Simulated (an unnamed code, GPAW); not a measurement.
# Cutoff, mesh and smearing for MgTe (110), 8 units

Wanted: a convergence study on the slab MgTe (110), 8 units. Where a layer proves gapped, the work function hangs on where the smearing puts the Fermi level, and the band edges take its place.

Method: unnamed-code plane waves; layer without images along its normal, relaxation of atoms and in-plane cell; PAW set soft_1, in the first sound run; inputs show where later runs differ, in GPAW 26.7.0 and the unnamed code.

### Step 1. Starting point

The cell holds 16 atoms: 8 Mg and 8 Te. Cell: a = 4.540 Å, b = 6.420 Å, c = 33.889 Å, α = 90.0°, β = 90.0°, γ = 90.0°. It derives from MgTe (zincblende MgTe). Vacuum lies along c.

### Step 2. Relaxation

Forces are removed first; all later runs use this geometry.

Input file input.yaml:

```yaml
crystal:
  lattice:
    - [4.53962554, 0.0, 0.0]
    - [0.0, 6.42, 0.0]
    - [0.0, 0.0, 33.8886893733]
  atoms:
    - { symbol: Mg, position: [0.5, 0.5, 0.265575334] }
    - { symbol: Te, position: [0.0, 0.75, 0.265575334] }
    - { symbol: Mg, position: [0.0, 0.0, 0.33255381] }
    - { symbol: Te, position: [0.5, 0.25, 0.33255381] }
    - { symbol: Mg, position: [0.5, 0.5, 0.399532286] }
    - { symbol: Te, position: [0.0, 0.75, 0.399532286] }
    - { symbol: Mg, position: [0.0, 0.0, 0.466510762] }
    - { symbol: Te, position: [0.5, 0.25, 0.466510762] }
    - { symbol: Mg, position: [0.5, 0.5, 0.533489238] }
    - { symbol: Te, position: [0.0, 0.75, 0.533489238] }
    - { symbol: Mg, position: [0.0, 0.0, 0.600467714] }
    - { symbol: Te, position: [0.5, 0.25, 0.600467714] }
    - { symbol: Mg, position: [0.5, 0.5, 0.66744619] }
    - { symbol: Te, position: [0.0, 0.75, 0.66744619] }
    - { symbol: Mg, position: [0.0, 0.0, 0.734424666] }
    - { symbol: Te, position: [0.5, 0.25, 0.734424666] }
  periodic: [true, true, false]
kpoints:
  mp_grid: { grid: [6, 5, 1] }
hamiltonian:
  xc: pbe
  pseudopotentials: { kind: paw, paw: { folder: soft_1 } }
scf:
  occupations: { method: fermi_dirac, width: 0.05 }
relax:
  f_tol: 0.01
  max_steps: 90
  cell: {}
```

The run is started by

```bash
$ dft run input.yaml --threads 4 --pin off --max-ram 8192MiB --backend cpu --events-out ev --progress --plain --runs-dir out
```

Numbers of over 12 decimals in the logs are rounded to 6 here.

Output:

```text
Warning: crystal.periodic: the lattice vector that does not repeat stood 0.000° off the slab's normal, 33.889 Å along it as the deck builds it. The run solves the slab on a vector along the normal, 55.577 Å long, with every atom where it was (on the deck's vector they left 18.00 Å outside them, and the widest stretch free of ions among them is 2.27 Å). A fractional position that the run reports is one of the run's ce [...]
crystal.periodic: the lattice vector that does not repeat stood 0.000° off the slab's normal, 33.889 Å along it as the deck builds it. The run solves the slab on a vector along the normal, 55.577 Å long, with every atom where it was (on the deck's vector they left 18.00 Å outside them, and the widest stretch free of ions among them is 2.27 Å). A fractional position that the run reports is one of the run's cell, which [...]
Engine: dft, aarch64-unknown-linux-gnu
Pseudopotentials: kind: paw
Pseudopotential: Mg, paw, valence charge 10, recommended cutoff 420 eV (normal), soft_1/Mg.paw
Pseudopotential: Te, paw, valence charge 16, recommended cutoff 420 eV (normal), soft_1/Te.paw
Functional definition: PBE
  parameter kappa = 0.804
  parameter beta = 0.066725
  exchange = pbe_x(kappa = kappa, mu = beta*pi^2/3)
  correlation = pbe_c(beta = beta)
Crystal: 16 atoms, lattice volume = 1619.769 Å³
Basis set: ecut = 420 eV, 31739 PW (Γ), exchange–correlation on 64×90×750 points (8 copies of the dense FFT grid, shifted against one another)
Bands: 125, of which v1, the nominal top of the filled ones, is band 104 counted from 1 (103 counted from 0)
Symmetry: 4 space group operations
Space group: Pmn21 (ITA 31), of the structure as read, at distance tolerance 1.2e-4 Å
k-points: 12 of 30 (time reversal used)
Non-local potential: Mg, projectors of the file, l = 0: 3, l = 1: 2, l = 2: 1
Non-local potential: Te, projectors of the file, l = 0: 2, l = 1: 2, l = 2: 2, l = 3: 1
PAW form: soft (Blöchl's): semilocal exchange-correlation on the pseudo side does not see the compensation charge
PAW one-centre angular grid: Mg, 110 points (default); XC on 64 Gauss nodes
PAW one-centre angular grid: Te, 590 points (default); XC on 64 Gauss nodes
Initial density: superposition of atomic densities (neutral atoms: chi_scale 0, normalization atom)
Initial wavefunctions: pseudopotential atomic-orbital guess
Functional: x = pbe(κ = 0.804, μ = 0.219515), c = pbe(β = 0.066725)
SCF iter   1: F=—  HF=-71245.193505 eV  |F-HF|=—  |Δ(HF+E_count)|=         —  Δρ=1.43e-2  dr2=8.28e0  ethr=3.10e-3  ⟨swp⟩=14.3  Hψ=8678  notcnv=0  defer=28
preconditioner: auto → Resta (q_TF=auto, 1.938 Å⁻¹)  ε∞=1.7  [insulator: Δε(μ)=2.728 eV  Ē_g=8.543 eV  σ=0.050 eV  W_gap=1.00  n_scr=206 (ndim 8)  ℏωp=7.4 eV  f_vac=0.649  D(μ)=0.00/eV (n_scr^D=0)  ε∞_Penn≈1.7  vacuum switching on, ρ_ref=5.3e-3 e/Å³]
SCF iter   2: F=—  HF=-71243.105023 eV  |F-HF|=—  |Δ(HF+E_count)|=    2.09e0  Δρ=6.41e-3  dr2=1.02e0  ethr=3.10e-3  ⟨swp⟩=3.5  Hψ=2199  notcnv=0  defer=188
SCF iter   3: F=—  HF=-71243.025460 eV  |F-HF|=—  |Δ(HF+E_count)|=   7.96e-2  Δρ=2.31e-3  dr2=2.37e-1  ethr=4.90e-4  ⟨swp⟩=3.8  Hψ=1981  notcnv=0  defer=188
SCF iter   4: F=—  HF=-71243.033249 eV  |F-HF|=—  |Δ(HF+E_count)|=   7.79e-3  Δρ=1.02e-3  dr2=1.03e-1  ethr=1.14e-4  ⟨swp⟩=4.2  Hψ=2247  notcnv=0  defer=181
SCF iter   5: F=—  HF=-71243.023706 eV  |F-HF|=—  |Δ(HF+E_count)|=   9.54e-3  Δρ=3.96e-4  dr2=2.61e-3  ethr=4.96e-5  ⟨swp⟩=3.4  Hψ=1896  notcnv=0  defer=181
SCF iter   6: F=—  HF=-71243.025442 eV  |F-HF|=—  |Δ(HF+E_count)|=   1.74e-3  Δρ=1.19e-4  dr2=6.89e-4  ethr=1.26e-6  ⟨swp⟩=3.2  Hψ=2350  notcnv=0  defer=181
SCF iter   7: F=—  HF=-71243.025575 eV  |F-HF|=—  |Δ(HF+E_count)|=   1.34e-4  Δρ=3.98e-5  dr2=3.37e-5  ethr=3.31e-7  ⟨swp⟩=2.7  Hψ=1728  notcnv=0  defer=181
SCF iter   8: F=—  HF=-71243.025473 eV  |F-HF|=—  |Δ(HF+E_count)|=   1.03e-4  Δρ=1.46e-5  dr2=8.26e-6  ethr=1.62e-8  ⟨swp⟩=3.0  Hψ=2551  notcnv=0  defer=181
SCF iter   9: F=—  HF=-71243.025479 eV  |F-HF|=—  |Δ(HF+E_count)|=   6.52e-6  Δρ=4.19e-6  dr2=4.23e-7  ethr=3.97e-9  ⟨swp⟩=2.8  Hψ=1828  notcnv=0  defer=181
SCF iter  10: F=-71243.025480 eV  HF=-71243.025480 eV  |F-HF|=3.39e-9  |Δ(HF+E_count)|=   5.47e-7  Δρ=1.55e-6  dr2=6.95e-8  ethr=4.81e-11  ⟨swp⟩=6.6  Hψ=6413  notcnv=0
SCF 1 converged in 10 iterations: F = -71243.025480 eV  dr2 = 6.95e-8
  greatest PAW one-centre occupation: 1.000 electrons in one spin orbital (limit 2), on the Mg atom at site 8 (counted from 0), in its partial waves of l = 0
relax step   1: F+E_penalty+E_count = -71243.02547969 eV  Δ(F+E_penalty+E_count) = +0.000e0 eV  max|allowed force component| = 6.971e-1 eV/Å  Δτ_max = 0.0000 Å  P = +1.337 N/m  Ω = 1619.769 Å³  fix = [c, alpha, beta]  reactions: c +0.000 N/m  (10 SCF iters, dr2 threshold 1.00e-7 eV, accepted)
Crystal: 16 atoms, lattice volume = 1636.157 Å³
Basis set: ecut = 420 eV, 32059 PW (Γ), exchange–correlation on 64×90×750 points (8 copies of the dense FFT grid, shifted against one another)
Initial density: handed on by an earlier stage of this run
Initial wavefunctions: those handed on with the density
iter 1 solved again at ethr=7.89e-5 eV; its pass at ethr=3.10e-3 eV (dr2=1.64e-1 eV) is discarded
SCF iter   1: F=—  HF=-71243.475821 eV  |F-HF|=—  |Δ(HF+E_count)|=         —  Δρ=2.06e-3  dr2=1.66e-1  ethr=7.89e-5  ⟨swp⟩=6.8  Hψ=8575  notcnv=0  defer=4
preconditioner: auto → Resta (q_TF=auto, 1.935 Å⁻¹)  ε∞=1.8  [insulator: Δε(μ)=2.362 eV  Ē_g=8.085 eV  σ=0.050 eV  W_gap=1.00  n_scr=210 (ndim 8)  ℏωp=7.3 eV  f_vac=0.660  D(μ)=0.00/eV (n_scr^D=0)  ε∞_Penn≈1.8  vacuum switching on, ρ_ref=4.7e-3 e/Å³]
SCF iter   2: F=—  HF=-71243.488463 eV  |F-HF|=—  |Δ(HF+E_count)|=   1.26e-2  Δρ=1.01e-3  dr2=3.09e-2  ethr=7.89e-5  ⟨swp⟩=5.8  Hψ=2750  notcnv=0  defer=50
SCF iter   3: F=—  HF=-71243.499681 eV  |F-HF|=—  |Δ(HF+E_count)|=   1.12e-2  Δρ=5.73e-4  dr2=1.30e-2  ethr=1.49e-5  ⟨swp⟩=3.1  Hψ=2181  notcnv=0  defer=133
SCF iter   4: F=—  HF=-71243.502885 eV  |F-HF|=—  |Δ(HF+E_count)|=   3.20e-3  Δρ=1.57e-4  dr2=2.04e-3  ethr=6.23e-6  ⟨swp⟩=2.8  Hψ=2685  notcnv=0  defer=138
SCF iter   5: F=—  HF=-71243.503046 eV  |F-HF|=—  |Δ(HF+E_count)|=   1.60e-4  Δρ=6.33e-5  dr2=1.10e-4  ethr=9.81e-7  ⟨swp⟩=2.9  Hψ=1873  notcnv=0  defer=153
SCF iter   6: F=—  HF=-71243.503014 eV  |F-HF|=—  |Δ(HF+E_count)|=   3.22e-5  Δρ=2.43e-5  dr2=1.15e-5  ethr=5.28e-8  ⟨swp⟩=2.8  Hψ=2016  notcnv=0  defer=165
SCF iter   7: F=-71243.503026 eV  HF=-71243.503025 eV  |F-HF|=9.04e-7  |Δ(HF+E_count)|=   1.15e-5  Δρ=6.29e-6  dr2=6.45e-7  ethr=7.69e-10  ⟨swp⟩=4.4  Hψ=6411  notcnv=0
[...]
greatest PAW one-centre occupation: 1.000 electrons in one spin orbital (limit 2), on the Mg atom at site 14 (counted from 0), in its partial waves of l = 0
relax step   3: F+E_penalty+E_count = -71243.72276452 eV  Δ(F+E_penalty+E_count) = -2.197e-1 eV  max|allowed force component| = 1.873e-1 eV/Å  Δτ_max = 0.1926 Å  P = +0.170 N/m  Ω = 1651.232 Å³  energy of the carried Pulay correction = -7.772e-4 eV  fix = [c, alpha, beta]  reactions: c +0.000 N/m  (7 SCF iters, dr2 threshold 1.60e-6 eV, accepted)
[...]
relax step   4: F+E_penalty+E_count = -71243.78126912 eV  Δ(F+E_penalty+E_count) = -5.850e-2 eV  max|allowed force component| = 7.128e-2 eV/Å  Δτ_max = 0.1801 Å  P = -0.275 N/m  Ω = 1657.010 Å³  energy of the carried Pulay correction = -9.183e-4 eV  fix = [c, alpha, beta]  reactions: c -0.000 N/m  (7 SCF iters, dr2 threshold 1.60e-6 eV, accepted)
[...]
relax step   5: F+E_penalty+E_count = -71243.78409079 eV  Δ(F+E_penalty+E_count) = -2.822e-3 eV  max|allowed force component| = 5.609e-2 eV/Å  Δτ_max = 0.0447 Å  P = +0.059 N/m  Ω = 1651.452 Å³  energy of the carried Pulay correction = -7.826e-4 eV  fix = [c, alpha, beta]  reactions: c +0.000 N/m  (7 SCF iters, dr2 threshold 3.18e-7 eV, accepted)
[...]
relax step   6: F+E_penalty+E_count = -71243.78552958 eV  Δ(F+E_penalty+E_count) = -1.439e-3 eV  max|allowed force component| = 4.464e-3 eV/Å  Δτ_max = 0.0245 Å  P = -0.003 N/m  Ω = 1654.111 Å³  energy of the carried Pulay correction = -8.476e-4 eV  fix = [c, alpha, beta]  reactions: c -0.000 N/m  (6 SCF iters, dr2 threshold 1.97e-7 eV, accepted)
Initial wavefunctions: pseudopotential atomic-orbital guess (no wavefunctions were taken with the density)
iter 1 solved again at ethr=4.14e-7 eV; its pass at ethr=3.10e-3 eV (dr2=8.61e-4 eV) is discarded
SCF iter   1: F=—  HF=-71243.769369 eV  |F-HF|=—  |Δ(HF+E_count)|=         —  Δρ=1.20e-4  dr2=6.93e-6  ethr=4.14e-7  ⟨swp⟩=6.8  Hψ=14610  notcnv=0  defer=2
preconditioner: auto → Resta (q_TF=auto, 1.931 Å⁻¹)  ε∞=1.8  [insulator: Δε(μ)=2.432 eV  Ē_g=8.082 eV  σ=0.050 eV  W_gap=1.00  n_scr=210 (ndim 8)  ℏωp=7.3 eV  f_vac=0.658  D(μ)=0.00/eV (n_scr^D=0)  ε∞_Penn≈1.8  vacuum switching on, ρ_ref=4.7e-3 e/Å³]
SCF iter   2: F=—  HF=-71243.780800 eV  |F-HF|=—  |Δ(HF+E_count)|=   1.14e-2  Δρ=6.02e-5  dr2=1.67e-6  ethr=3.33e-9  ⟨swp⟩=4.4  Hψ=3419  notcnv=0  defer=2
SCF iter   3: F=—  HF=-71243.785581 eV  |F-HF|=—  |Δ(HF+E_count)|=   4.78e-3  Δρ=1.77e-5  dr2=6.84e-7  ethr=8.03e-10  ⟨swp⟩=3.5  Hψ=2453  notcnv=0  defer=4
SCF iter   4: F=—  HF=-71243.786248 eV  |F-HF|=—  |Δ(HF+E_count)|=   6.67e-4  Δρ=4.93e-6  dr2=2.29e-7  ethr=3.29e-10  ⟨swp⟩=3.0  Hψ=2012  notcnv=0  defer=4
SCF iter   5: F=—  HF=-71243.786324 eV  |F-HF|=—  |Δ(HF+E_count)|=   7.61e-5  Δρ=2.03e-6  dr2=2.73e-8  ethr=1.10e-10  ⟨swp⟩=2.4  Hψ=1924  notcnv=0  defer=4
SCF iter   6: F=—  HF=-71243.786349 eV  |F-HF|=—  |Δ(HF+E_count)|=   2.45e-5  Δρ=5.22e-7  dr2=3.39e-9  ethr=1.31e-11  ⟨swp⟩=3.0  Hψ=2044  notcnv=0  defer=4
SCF iter   7: F=—  HF=-71243.786352 eV  |F-HF|=—  |Δ(HF+E_count)|=   3.77e-6  Δρ=9.44e-8  dr2=3.74e-10  ethr=1.63e-12  ⟨swp⟩=3.2  Hψ=2088  notcnv=0  defer=4
SCF iter   8: F=—  HF=-71243.786353 eV  |F-HF|=—  |Δ(HF+E_count)|=   2.08e-7  Δρ=2.85e-8  dr2=2.94e-11  ethr=1.00e-12  ⟨swp⟩=2.0  Hψ=1650  notcnv=0  defer=4
SCF iter   9: F=-71243.786353 eV  HF=-71243.786353 eV  |F-HF|=1.50e-9  |Δ(HF+E_count)|=   4.71e-9  Δρ=7.92e-9  dr2=2.88e-12  ethr=1.00e-12  ⟨swp⟩=8.2  Hψ=7429  notcnv=0
SCF 7 converged in 9 iterations: F = -71243.786353 eV  dr2 = 2.88e-12
relax step   7: F+E_penalty+E_count = -71243.78635257 eV  Δ(F+E_penalty+E_count) = -8.230e-4 eV  max|allowed force component| = 4.423e-3 eV/Å  Δτ_max = 0.0000 Å  P = -0.004 N/m  Ω = 1654.111 Å³  fix = [c, alpha, beta]  reactions: c -0.000 N/m  stress off target by 1.46e-2 N/m on what of the cell is left free  SCF on the basis re-selected at this cell (its energy is not comparable with the rows above)  (9 SCF iters)
basis re-selected at this cell: Δ(F+E_penalty+E_count) = -8.230e-4 eV, ΔP = -0.001 N/m vs the last step (what re-selecting the basis moved, of the pressure what is left beyond the Pulay correction that the steps carried, after the strain that the cell walked since its last selection, with what the two solves' SCF thresholds leave and, on support functions, any second-order correction that the steps lacked; it is no m [...]
SCF converged after 9 iterations
Free energy (F): -71243.786353 eV
Harris-Foulkes:  -71243.786353 eV  (|F-HF|=1.50e-9)
Internal energy: -71243.786353 eV  (E = F + TS)
E sigma→0 (E₀):  -71243.786353 eV
Fermi energy:    -4.545762 eV
--- Per-component energies (eV) ---
  E_band       = -7436.611650
  E_kinetic    = 1935.165082
  E_local      = -1057479.993636  (includes V_loc(G=0)·N_el)
  E_nonlocal   = 2103.330885
  E_hartree    = 525326.520906
  E_xc         = -1183.378561
  E_vxc        = -1078.432917  (∫ρ·V_xc dr)
  E_paw        = -39807.337453  (= ΣΔE_a)
  E_vpaw       = -3569.721584  (= ΣTr[D̂ρ^β])
  E_aug_tail   = -0.000512  (compensation charges beyond the density's cutoff)
  E_ewald      = 497861.906935
  E_smearing   = -0.000000  (= −TS)
  E_closure    = -0.000000  (closes the sum)
  Σ components = -71243.786353   (vs F -71243.786353, Δ=0.00e0)
--- Forces (eV/Å), atoms counted from 1 ---
  atom   1  Mg    -0.00000000     0.00150945    -0.00122044
  atom   2  Te    -0.00000000     0.00099279     0.00411090
  atom   3  Mg     0.00000000    -0.00081862    -0.00145194
  atom   4  Te    -0.00000000    -0.00014456     0.00184447
  atom   5  Mg     0.00000000     0.00035010    -0.00442343
  atom   6  Te    -0.00000000     0.00127167     0.00255958
  atom   7  Mg    -0.00000000    -0.00247243    -0.00034447
  atom   8  Te     0.00000000    -0.00068900     0.00175407
  atom   9  Mg    -0.00000000    -0.00247243     0.00034447
  atom  10  Te     0.00000000    -0.00068900    -0.00175407
  atom  11  Mg    -0.00000000     0.00035010     0.00442343
  atom  12  Te    -0.00000000     0.00127167    -0.00255958
  atom  13  Mg     0.00000000    -0.00081862     0.00145194
  atom  14  Te    -0.00000000    -0.00014456    -0.00184447
  atom  15  Mg    -0.00000000     0.00150945     0.00122044
  atom  16  Te     0.00000000     0.00099279    -0.00411090
  max |Σ_I F_I| component: 1.21e-6 eV/Å
--- 2D stress c σ (N/m, compression-positive) ---
       -0.014606       0.000000      -0.000000
        0.000000       0.005782      -0.000000
       -0.000000      -0.000000      -0.000000
  P = ½ c Tr σ = -0.0044 N/m
--- Relaxed structure (6 steps of the walk, 6 accepted, 1 SCFs on fresh bases) ---
  F+E_penalty+E_count = -71243.78635257 eV   max|allowed force component| = 4.423e-3 eV/Å   (the final SCF, on the basis selected at the relaxed cell)
  cell:  # Å, volume = 1654.1112 Å³
    - [4.583307, 0, 0]
    - [0, 6.493632, 0]
    - [0, 0, 55.577379]
  atoms:
    - { symbol: Mg, position: [0.500000, 0.561382, 0.169700] }
    - { symbol: Te, position: [3.939956219871256e-18, 0.761779, 0.156139] }
    - { symbol: Mg, position: [2.6251978555597758e-18, -0.014930, 0.198914] }
    - { symbol: Te, position: [0.500000, 0.237240, 0.201992] }
    - { symbol: Mg, position: [0.500000, 0.488010, 0.243524] }
    - { symbol: Te, position: [1.3254207124742914e-18, 0.741151, 0.241667] }
    - { symbol: Mg, position: [6.980913702128119e-19, -0.012955, 0.283431] }
    - { symbol: Te, position: [0.500000, 0.238324, 0.284714] }
    - { symbol: Mg, position: [0.500000, 0.487045, 0.326326] }
    - { symbol: Te, position: [1.7396086614963164e-19, 0.738324, 0.325043] }
    - { symbol: Mg, position: [0, -0.011990, 0.366233] }
    - { symbol: Te, position: [0.500000, 0.241151, 0.368090] }
    - { symbol: Mg, position: [0.500000, 0.485070, 0.410843] }
    - { symbol: Te, position: [-5.337395458461043e-19, 0.737240, 0.407765] }
    - { symbol: Mg, position: [5.2765466917040915e-18, 0.061382, 0.440056] }
    - { symbol: Te, position: [0.500000, 0.261779, 0.453618] }
```

Wall time 8.7 min (4 threads of Arm Neoverse V1, shared host); peak memory 4.5 GiB; 33 min of CPU time.

Relaxation path:

| step | energy less that of the first step (eV) | largest force component (eV/Å) | volume (Å³) |
| --- | --- | --- | --- |
| 1 | 0.0000 | 0.6971 | 1619.77 |
| 2 | -0.4775 | 0.3569 | 1636.16 |
| 3 | -0.6973 | 0.1873 | 1651.23 |
| 4 | -0.7558 | 0.0713 | 1657.01 |
| 5 | -0.7586 | 0.0561 | 1651.45 |
| 6 | -0.7600 | 0.0045 | 1654.11 |
| 7* | -0.7609 | 0.0044 | 1654.11 |

Relaxation steps marked * repeat the geometry before them on a plane-wave basis chosen anew for their cell, so energy and pressure can jump there.

The run keeps the 4 symmetry operations that it works with, so distortions that break them were not tested.

| cell as run | before | after | change |
| --- | --- | --- | --- |
| a (Å) | 4.540 | 4.583 | +1.0 % |
| b (Å) | 6.420 | 6.494 | +1.1 % |

The atoms that moved most (Å, along periodic axes as changes of fractional coordinates times the final cell, across vacuum about the mean position):

| atom | dx | dy | dz | length |
| --- | --- | --- | --- | --- |
| Mg1 | 0.000 | 0.399 | 0.432 | 0.587 |
| Mg15 | 0.000 | 0.399 | -0.432 | 0.587 |
| Te2 | 0.000 | 0.076 | -0.322 | 0.331 |
| Te16 | 0.000 | 0.076 | 0.322 | 0.331 |
| Mg13 | 0.000 | -0.097 | 0.215 | 0.236 |
| Mg3 | 0.000 | -0.097 | -0.215 | 0.236 |
| Te6 | 0.000 | -0.057 | -0.108 | 0.123 |
| Te12 | 0.000 | -0.057 | 0.108 | 0.123 |

Numbers from this step:

- free energy: -71243.7864 eV
- gap by band count: 2.433 eV
- symmetry operations: 4

The relaxation lowered the energy of the cell by 0.761 eV.

(Part 1 of 3 ends here.)

[Logs are printed without paths, hosts, clocks, repeated set-up lines and the standing remarks that a program may print on its own settings, such as how far it seeks lower states.]

[Hosts, paths, dates, database ids (printed as entryN), source tags and the programs' standing remarks are cut or masked in the printed files.]
